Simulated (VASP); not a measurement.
# KI (Fm-3m) in VASP: single point with PBE

Aim: the single point of KI with PBE.

Everything below comes from runs of VASP 6.6.1. Logs are shortened: lines on timing, memory, paths and dates and some standing lists are left out, and cuts for length are marked.

**What was measured.**

A printed reference work, monograph reports, for a bulk crystal of KI: band gap 6.32 eV.

The runs below are set against these values where they give the same quantity.

**1. The cell of the first run**

The structure is cubic, space group Fm-3m (No. 225). Conventional cell: a = 7.082 Å, b = 7.082 Å, c = 7.082 Å, α = 90.00°, β = 90.00°, γ = 90.00°. Within 4.7 Å of K (site symmetry m-3m) lie 6 I at 3.54 Å. Within 4.7 Å of I (site symmetry m-3m) lie 6 K at 3.54 Å.

**2. Single point, PBE (44.40 Å³/atom)**

The input, INCAR:

```
ALGO = Normal
EDIFF = 1E-6
ENCUT = 500
GGA = PE
GGA_COMPAT = False
ISIF = 2
ISMEAR = 0
LASPH = True
LCHARG = False
LREAL = False
LWAVE = False
NBANDS = 15
NELM = 120
PREC = Accurate
SIGMA = 0.05
```

The input, KPOINTS:

```
k-points
0
Gamma
  8 8 8
```

The input, POSCAR:

```
KI
1.0
    0.0000000000      3.5409682945      3.5409682945
    3.5409682945      0.0000000000      3.5409682945
    3.5409682945      3.5409682945      0.0000000000
K I
1 1
Direct
    0.0000000000      0.0000000000      0.0000000000
    0.5000000000      0.5000000000      0.5000000000
```

Potentials or basis: VASP PAW PBE potentials, release 64 (K_sv, I).

Launch:

```bash
> cat potpaw_PBE.64/K_sv/POTCAR potpaw_PBE.64/I/POTCAR > POTCAR
> mpirun -np 1 vasp_std > vasp.out
```

OUTCAR:

```text
EDIFF = 1E-6
   ENCUT = 500
   GGA = PE
   ISIF = 2
   ISMEAR = 0
   LASPH = True
   LREAL = False
   NELM = 120
   PREC = Accurate

 ion  position               nearest neighbor table
   1  0.000  0.000  0.000-   2 3.54   2 3.54   2 3.54   2 3.54   2 3.54   2 3.54
   2  0.500  0.500  0.500-   1 3.54   1 3.54   1 3.54   1 3.54   1 3.54   1 3.54

  LATTYP: Found a face centered cubic cell.
 ALAT       =     7.0819365890

  Lattice vectors:

 A1 = (   0.0000000000,   3.5409682945,   3.5409682945)
 A2 = (   3.5409682945,   0.0000000000,   3.5409682945)
 A3 = (   3.5409682945,   3.5409682945,   0.0000000000)

Analysis of symmetry for initial positions (statically):
=====================================================================
 Subroutine PRICEL returns:
 Original cell was already a primitive cell.

 Routine SETGRP: Setting up the symmetry group for a
 face centered cubic supercell.

 Subroutine GETGRP returns: Found 48 space group operations
 (whereof 48 operations were pure point group operations)
 out of a pool of 48 trial point group operations.

The static configuration has the point symmetry O_h .

Analysis of symmetry for dynamics (positions and initial velocities):
=====================================================================
 Subroutine PRICEL returns:
 Original cell was already a primitive cell.

 Routine SETGRP: Setting up the symmetry group for a
 face centered cubic supercell.

 Subroutine GETGRP returns: Found 48 space group operations
 (whereof 48 operations were pure point group operations)
 out of a pool of 48 trial point group operations.

The dynamic configuration has the point symmetry O_h .

 Subroutine INISYM returns: Found 48 space group operations
 (whereof 48 operations are pure point group operations),
 and found     1 'primitive' translations

----------------------------------------------------------------------------------------

                                     Primitive cell

  volume of cell :      88.7966

  direct lattice vectors                    reciprocal lattice vectors
     0.000000000  3.540968294  3.540968294    -0.141204314  0.141204314  0.141204314
     3.540968294  0.000000000  3.540968294     0.141204314 -0.141204314  0.141204314
     3.540968294  3.540968294  0.000000000     0.141204314  0.141204314 -0.141204314

  length of vectors
     5.007685386  5.007685386  5.007685386     0.244573047  0.244573047  0.244573047

  position of ions in fractional coordinates (direct lattice)
     0.000000000  0.000000000  0.000000000
     0.500000000  0.500000000  0.500000000

  ion indices of the primitive-cell ions
   primitive index   ion index
                 1           1
                 2           2

----------------------------------------------------------------------------------------

 KPOINTS: k-points

Automatic generation of k-mesh.
 Grid dimensions read from file:
 generate k-points for:    8    8    8

 Generating k-lattice:

  Cartesian coordinates                     Fractional coordinates (reciprocal lattice)
    -0.017650539  0.017650539  0.017650539     0.125000000  0.000000000  0.000000000
     0.017650539 -0.017650539  0.017650539     0.000000000  0.125000000  0.000000000
     0.017650539  0.017650539 -0.017650539     0.000000000  0.000000000  0.125000000

  Length of vectors
     0.030571631  0.030571631  0.030571631

  Shift w.r.t. Gamma in fractional coordinates (k-lattice)
     0.000000000  0.000000000  0.000000000

 Subroutine IBZKPT returns following result:
 ===========================================

 Found     29 irreducible k-points:

 Following reciprocal coordinates:
            Coordinates               Weight
  0.000000  0.000000  0.000000      1.000000
  0.125000  0.000000  0.000000      8.000000
  0.250000  0.000000  0.000000      8.000000
  0.375000  0.000000  0.000000      8.000000
  0.500000  0.000000  0.000000      4.000000
  0.125000  0.125000  0.000000      6.000000
[... 16 lines left out ...]
  0.500000  0.250000  0.125000     48.000000
 -0.375000  0.250000  0.125000     24.000000
 [... further k-points ...]
   k-points           NKPTS =     29   k-points in BZ     NKDIM =     29   number of bands    NBANDS=     15
   number of dos      NEDOS =    301   number of ions     NIONS =      2
   total plane-waves  NPLWV =  64000
   dimension x,y,z NGX =    40 NGY =   40 NGZ =   40
   dimension x,y,z NGXF=    80 NGYF=   80 NGZF=   80
   ions per type =               1   1
   NGX,Y,Z   is equivalent  to a cutoff of  13.28, 13.28, 13.28 a.u.
   NGXF,Y,Z  is equivalent  to a cutoff of  26.56, 26.56, 26.56 a.u.
 SYSTEM =  unknown system
   PREC   = accura    normal or accurate (medium, high low for compatibility)
   ISTART =      0    job   : 0-new  1-cont  2-samecut
   ICHARG =      2    charge: 1-file 2-atom 10-const
   ISPIN  =      1    spin polarized calculation?
   LNONCOLLINEAR =      F non collinear calculations
   LSORBIT =      F    spin-orbit coupling
   LASPH  =      T    aspherical Exc in radial PAW
   ENCUT  =  500.0 eV  36.75 Ry    6.06 a.u.   9.13  9.13  9.13*2*pi/ulx,y,z
   NELM   =    120;   NELMIN=  2; NELMDL= -5     # of ELM steps
   EDIFF  = 0.1E-05   stopping-criterion for ELM
   LREAL  =      F    real-space projection
   EDIFFG = 0.1E-04   stopping-criterion for IOM
   NSW    =      0    number of steps for IOM
   IBRION =     -1    ionic relax: 0-MD 1-quasi-New 2-CG
   NFREE  =      0    steps in history (QN), initial steepest desc. (CG)
   ISIF   =      2    stress and relaxation
   ISYM   =      2    0-nonsym 1-usesym 2-fastsym
   POTIM  = 0.5000    time-step for ionic-motion
   TEBEG  =    0.0;   TEEND  =   0.0 temperature during run
   PSTRESS=    0.0 pullay stress
   NELECT =      16.0000    total number of electrons
   NUPDOWN=      -1.0000    fix difference up-down
   EMIN   =  10.00;   EMAX   =-10.00  energy-range for DOS
   EFERMI =   0.00;   METHOD = LEGACY
   ISMEAR =     0;   SIGMA  =   0.05  broadening in eV -4-tet -1-fermi 0-gaus
   EFERMI_NEDOS =   21; number of points for ismear=-14 and -15
   IALGO  =     38    algorithm
   IMIX   =      4    mixing-type and parameters
     AMIX     =   0.40;   BMIX     =  1.00
     AMIX_MAG =   1.60;   BMIX_MAG =  1.00
  volume/ion in A,a.u.               =      44.40       299.61
  Fermi-wavevector in a.u.,A,eV,Ry     =   0.924662  1.747357 11.632967  0.854999
  Thomas-Fermi vector in A             =   2.050432
   LORBIT       =      0    0 simple, 1 ext, 2 COOP (PROOUT), +10 PAW based schemes
   GGA     = PE    functional components
   LHFCALC =     F    Hartree Fock is set to
   AEXX    =    0.0000 exact exchange contribution
   IVDW    =     0    specifies the selected vdW correction
   LEPSILON=     F    determine dielectric tensor
   LRPA    =     F    only Hartree local field effects (RPA)
 non-spin polarized calculation
 Gauss-broadening in eV      SIGMA  =   0.05
  energy-cutoff  :      500.00
  volume of cell :       88.80
 maximum number of plane-waves:      2272
 NGX is ok and might be reduce to    40

 number of electron      15.9999999 magnetization

 Free energy of the ion-electron system (eV)
  ---------------------------------------------------
  ext. energy  EPLUGINS =         0.00000000
  ---------------------------------------------------
  free energy    TOTEN  =        -5.55853995 eV

  energy without entropy =       -5.55853995  energy(sigma->0) =       -5.55853995

 E-fermi :  -0.1986     XC(G=0):  -7.1508

 val. band max:       -0.4516985539   @ k =   0.0000   0.0000   0.0000
 cond. band min:       3.4946420280   @ k =   0.0000   0.0000   0.0000
 fundamental gap:      3.9463405819
 Fermi energy:        -0.1985560799

 k-point     1 :       0.0000    0.0000    0.0000
  band No.  band energies     occupation
      1     -28.9660      2.00000
      2     -12.4526      2.00000
      3     -12.4526      2.00000
      4     -12.4526      2.00000
      5     -10.9434      2.00000
      6      -0.4517      2.00000
      7      -0.4517      2.00000
      8      -0.4517      2.00000
      9       3.4946      0.00000
     10       6.0479      0.00000
     11       6.0479      0.00000
     12       6.0479      0.00000
     13       6.7605      0.00000
     14       6.7605      0.00000
     15       9.3277      0.00000

 k-point     2 :       0.1250    0.0000    0.0000
  band No.  band energies     occupation
      1     -28.9657      2.00000
      2     -12.4757      2.00000
      3     -12.4529      2.00000
      4     -12.4529      2.00000
      5     -10.9022      2.00000
      6      -0.7053      2.00000
      7      -0.5042      2.00000
      8      -0.5042      2.00000
      9       3.8738      0.00000
     10       5.9750      0.00000
     11       6.2152      0.00000
     12       6.2152      0.00000
     13       6.9372      0.00000
     14       6.9372      0.00000
     15       9.8512      0.00000

 k-point     3 :       0.2500    0.0000    0.0000
  band No.  band energies     occupation
      1     -28.9650      2.00000
      2     -12.5274      2.00000
      3     -12.4537      2.00000
      4     -12.4537      2.00000
      5     -10.8058      2.00000
      6      -1.2020      2.00000
      7      -0.6247      2.00000
      8      -0.6247      2.00000
      9       4.5879      0.00000
     10       6.1137      0.00000
     11       6.6526      0.00000
     12       6.6526      0.00000
     13       7.4505      0.00000
     14       7.4505      0.00000
     15       9.8174      0.00000
[... 343 lines left out ...]
 k-point    23 :       0.5000    0.2500    0.1250
  band No.  band energies     occupation
      1     -28.9640      2.00000
      2     -12.5480      2.00000
      3     -12.4687      2.00000
      4     -12.4587      2.00000
      5     -10.7300      2.00000
      6      -1.4868      2.00000
      7      -0.9141      2.00000
      8      -0.7975      2.00000
      9       5.4430      0.00000
     10       6.0793      0.00000
     11       6.8197      0.00000
     12       7.7494      0.00000
     13       8.0793      0.00000
     14       8.2953      0.00000
     15       9.5179      0.00000

 k-point    24 :      -0.3750    0.2500    0.1250
  band No.  band energies     occupation
      1     -28.9637      2.00000
      2     -12.5556      2.00000
      3     -12.4691      2.00000
      4     -12.4609      2.00000
      5     -10.7104      2.00000
      6      -1.5442      2.00000
      7      -0.9884      2.00000
      8      -0.8329      2.00000
      9       5.5787      0.00000
     10       6.3885      0.00000
     11       6.9052      0.00000
     12       7.8040      0.00000
     13       8.2265      0.00000
     14       8.4864      0.00000
     15       9.3201      0.00000

 [... further k-points ...]

------------------------ aborting loop because EDIFF is reached ----------------------------------------

  FORCE on cell =-STRESS in cart. coord.  units (eV):
  Direction    XX          YY          ZZ          XY          YZ          ZX
  --------------------------------------------------------------------------------------
  -------------------------------------------------------------------------------------
  Total        0.2927373      0.2927373      0.2927373      0.0000000      0.0000000     -0.0000000
  in kB        5.2819288      5.2819288      5.2819288      0.0000000      0.0000000     -0.0000000
  external PRESSURE =       5.2819288 kB  Pullay stress =       0.0000000 kB

 VOLUME and BASIS-vectors are now :
 -----------------------------------------------------------------------------
  energy-cutoff  :      500.00
  volume of cell :       88.80
      direct lattice vectors                 reciprocal lattice vectors
     0.000000000  3.540968294  3.540968294    -0.141204314  0.141204314  0.141204314
     3.540968294  0.000000000  3.540968294     0.141204314 -0.141204314  0.141204314
     3.540968294  3.540968294  0.000000000     0.141204314  0.141204314 -0.141204314

 POSITION                                       TOTAL-FORCE (eV/Angst)
 -----------------------------------------------------------------------------------
      0.00000      0.00000      0.00000         0.000000      0.000000      0.000000
      3.54097      3.54097      3.54097        -0.000000     -0.000000     -0.000000
 -----------------------------------------------------------------------------------
    total drift:                                0.000000     -0.000000     -0.000000

  FREE ENERGIE OF THE ION-ELECTRON SYSTEM (eV)
  ---------------------------------------------------
  free  energy   TOTEN  =        -5.5585399533 eV

  energy  without entropy=       -5.5585399533  energy(sigma->0) =       -5.55853995
```

Wall time 36 s (1 thread of Intel Xeon 8481C, shared host); peak memory 0.25 GiB.

What came out:

```yaml
Free_energy: -5.5585 eV
Pressure: 0.5 GPa
Band_gap_on_the_k_mesh: 3.95 eV
```

Caveat: spin-orbit coupling is left out, which moves the levels of the heavy elements.

**3. Comparison with measurements**

Step 2. Against the measured gap of KI, 6.32 eV (a printed reference work, monograph), the calculated 3.95 eV is off by -2.37 eV. Spin-orbit coupling on I is left out. The value is that of PBE on a finite k mesh, which can miss the band edges, without temperature or zero-point motion. Semilocal functionals fall short of measured gaps as a rule.
